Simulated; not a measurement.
A plane-wave DFT run (scalar-relativistic PAW potentials unless the input names others): input and command.

```yaml
crystal:
  lattice:
    - [5.35415, 0.0, 0.0]
    - [-2.677075, 4.6368299157, 0.0]
    - [0.0, 0.0, 28.0]
  atoms:
    - { symbol: La, position: [0.3333333333, 0.6666666667, 0.5053571429] }
    - { symbol: Sb, position: [0.6666666667, 0.3333333333, 0.4946428571] }
  periodic: [true, true, false]
  symmetry: { detect: false }
basis:
  ecutwfc: 420
kpoints:
  mp_grid: { grid: [6, 6, 1] }
hamiltonian:
  xc: pbe
  dispersion: d3bj
scf:
  occupations: { method: gaussian, width: 0.02 }
output:
  forces: true
  eigenvalues: true
  stress: true
relax:
  adjacent_minimum: "off"
  f_tol: 0.005
  max_steps: 80
  cell: { stress_2d_tol: 0.02 }
```

```bash
dft run input.yaml --threads 8 --pin off --max-ram 14336MiB --backend cpu --events-out ev --progress --plain --runs-dir out
```

Abridged log:
```
Basis set: ecut = 420 eV, 13503 PW (Γ), exchange–correlation on 72×72×384 points (8 copies of the dense FFT grid, shifted against one another)
Bands: 17, of which v1, the nominal top of the filled ones, is band 13 counted from 1 (12 counted from 0)
Symmetry: 1 space group operations
k-points: 20 of 36 (time reversal used)
SCF iter   1: F=—  HF=-12735.123830 eV  |F-HF|=—  |Δ(HF+E_count)|=         —  Δρ=1.22e-3  dr2=1.89e-2  ethr=1.77e-3  ⟨swp⟩=8.3  Hψ=2148  notcnv=0
SCF iter   2: F=—  HF=-12735.125462 eV  |F-HF|=—  |Δ(HF+E_count)|=   1.63e-3  Δρ=6.95e-4  dr2=6.56e-3  ethr=7.25e-5  ⟨swp⟩=4.7  Hψ=1063  notcnv=0
SCF iter   3: F=—  HF=-12735.126271 eV  |F-HF|=—  |Δ(HF+E_count)|=   8.09e-4  Δρ=3.35e-4  dr2=1.22e-3  ethr=2.52e-5  ⟨swp⟩=5.6  Hψ=809  notcnv=0  defer=19
SCF iter   4: F=—  HF=-12735.127516 eV  |F-HF|=—  |Δ(HF+E_count)|=   1.24e-3  Δρ=1.27e-4  dr2=2.02e-4  ethr=4.68e-6  ⟨swp⟩=4.0  Hψ=711  notcnv=0
SCF iter   5: F=—  HF=-12735.127706 eV  |F-HF|=—  |Δ(HF+E_count)|=   1.90e-4  Δρ=3.69e-5  dr2=2.53e-5  ethr=7.75e-7  ⟨swp⟩=3.1  Hψ=648  notcnv=0
SCF iter   6: F=—  HF=-12735.127797 eV  |F-HF|=—  |Δ(HF+E_count)|=   9.09e-5  Δρ=2.58e-5  dr2=8.83e-6  ethr=9.75e-8  ⟨swp⟩=2.5  Hψ=624  notcnv=0
SCF iter   7: F=—  HF=-12735.127795 eV  |F-HF|=—  |Δ(HF+E_count)|=   1.36e-6  Δρ=8.11e-6  dr2=5.80e-7  ethr=3.40e-8  ⟨swp⟩=3.4  Hψ=668  notcnv=0
SCF iter   8: F=-12735.127796 eV  HF=-12735.127796 eV  |F-HF|=7.67e-9  |Δ(HF+E_count)|=   4.95e-7  Δρ=1.84e-6  dr2=3.80e-8  ethr=3.85e-10  ⟨swp⟩=9.4  Hψ=2472  notcnv=0
SCF 1 converged in 8 iterations: F = -12735.127796 eV  dr2 = 3.80e-8
relax step   1: F+E_penalty+E_count = -12735.12779586 eV  Δ(F+E_penalty+E_count) = +0.000e0 eV  max|allowed force component| = 1.213e-1 eV/Å  Δτ_max = 0.0000 Å  P = -0.835 N/m  Ω = 695.136 Å³  fix = [c, alpha, beta]  reactions: c +0.000 N/m; alpha +0.000, beta +0.000 N/m/rad  (8 SCF iters, dr2 threshold 1.00e-7 eV, accepted)
Crystal: 2 atoms, lattice volume = 680.713 Å³
Basis set: ecut = 420 eV, 13335 PW (Γ), exchange–correlation on 72×72×384 points (8 copies of the dense FFT grid, shifted against one another)
Initial density: handed on by an earlier stage of this run
Initial wavefunctions: those handed on with the density
   ...
SCF iter   1: F=—  HF=-12735.155019 eV  |F-HF|=—  |Δ(HF+E_count)|=         —  Δρ=4.80e-6  dr2=3.19e-8  ethr=1.45e-6  ⟨swp⟩=5.2  Hψ=3396  notcnv=0
SCF iter   2: F=—  HF=-12735.155078 eV  |F-HF|=—  |Δ(HF+E_count)|=   5.96e-5  Δρ=2.76e-6  dr2=1.98e-8  ethr=1.23e-10  ⟨swp⟩=5.9  Hψ=1190  notcnv=0
SCF iter   3: F=—  HF=-12735.155078 eV  |F-HF|=—  |Δ(HF+E_count)|=   1.13e-8  Δρ=1.38e-6  dr2=3.07e-9  ethr=7.61e-11  ⟨swp⟩=2.3  Hψ=450  notcnv=0
SCF iter   4: F=—  HF=-12735.155078 eV  |F-HF|=—  |Δ(HF+E_count)|=   4.62e-9  Δρ=5.67e-7  dr2=4.99e-10  ethr=1.18e-11  ⟨swp⟩=3.9  Hψ=660  notcnv=0
SCF iter   5: F=—  HF=-12735.155078 eV  |F-HF|=—  |Δ(HF+E_count)|=   1.15e-9  Δρ=1.82e-7  dr2=2.54e-10  ethr=1.92e-12  ⟨swp⟩=3.5  Hψ=678  notcnv=0
SCF iter   6: F=—  HF=-12735.155078 eV  |F-HF|=—  |Δ(HF+E_count)|=  2.42e-10  Δρ=6.57e-8  dr2=5.78e-11  ethr=1.00e-12  ⟨swp⟩=2.0  Hψ=402  notcnv=0
SCF iter   7: F=—  HF=-12735.155078 eV  |F-HF|=—  |Δ(HF+E_count)|=  2.73e-11  Δρ=1.55e-8  dr2=4.08e-12  ethr=1.00e-12  ⟨swp⟩=1.8  Hψ=401  notcnv=0
SCF iter   8: F=-12735.155078 eV  HF=-12735.155078 eV  |F-HF|=1.82e-12  |Δ(HF+E_count)|=  3.64e-12  Δρ=6.80e-9  dr2=5.95e-13  ethr=1.00e-12  ⟨swp⟩=12.5  Hψ=2453  notcnv=0
SCF 8 converged in 8 iterations: F = -12735.155078 eV  dr2 = 5.95e-13
WARN: the relaxation ended near the 6 symmetry operations of its rattled start. A stable structure does so, and so can a saddle point along a move or strain that wasn't checked. `relax.random_displacement` or `relax.escape_saddle: true` tries the moves, and a distorted `crystal.lattice` a strain
SCF converged after 8 iterations
Free energy (F): -12735.155078 eV
Harris-Foulkes:  -12735.155078 eV  (|F-HF|=1.82e-12)
Internal energy: -12735.155078 eV  (E = F + TS)
E sigma→0 (E₀):  -12735.155078 eV
Fermi energy:    -3.319258 eV
  E_disp       = -0.252178  (pairwise vdW)
--- Forces (eV/Å), atoms counted from 1 ---
  atom   1  La     0.00001891    -0.00009890    -0.00002986
  atom   2  Sb    -0.00001888     0.00009897     0.00002944
--- 2D stress c σ (N/m, compression-positive) ---
        0.000289       0.000019       0.000000
        0.000019       0.000463       0.000000
        0.000000       0.000000       0.000000
  P = ½ c Tr σ = 0.0004 N/m
--- Relaxed structure (7 steps of the walk, 7 accepted, 1 SCFs on fresh bases) ---
  F+E_penalty+E_count = -12735.15507848 eV   max|allowed force component| = 9.893e-5 eV/Å   (the final SCF, on the basis selected at the relaxed cell)
  cell:  # Å, volume = 678.9865 Å³
    - [5.29234816, 3.61514852e-5, 5.87195348e-119]
    - [-2.64614277, 4.58197820, -8.30571325e-118]
    - [3.07078990e-118, -4.83820282e-117, 28.0]
  atoms:
    - { symbol: La, position: [0.33351906, 0.66652544, 0.50004722] }
    - { symbol: Sb, position: [0.66690096, 0.33328044, 0.50003214] }
```

Apart from outputs and empty bands, the input differs from a reference run on usual settings in crystal.symmetry: left out → {"detect": false}. The reference, at the same start, gave largest force 0.001 eV/Å, gap on the mesh 1.41 eV. This run converged in 58 SCF iterations with an energy at zero smearing 0.01 meV/atom below the reference's, largest force 0.000 eV/Å, gap on the mesh 1.41 eV.

Spin-orbit coupling is left out, which matters for the bands of heavy elements. Empty f levels come out too low without a Hubbard U and can form the conduction band's edge or flat bands above it. The sheet is a generated trial structure of the honeycomb type, which may not exist.

Time: 26 s on 8 threads of Intel(R) Xeon(R) 6975P-C (Granite Rapids) (shared host), peak memory 1.4 GiB.
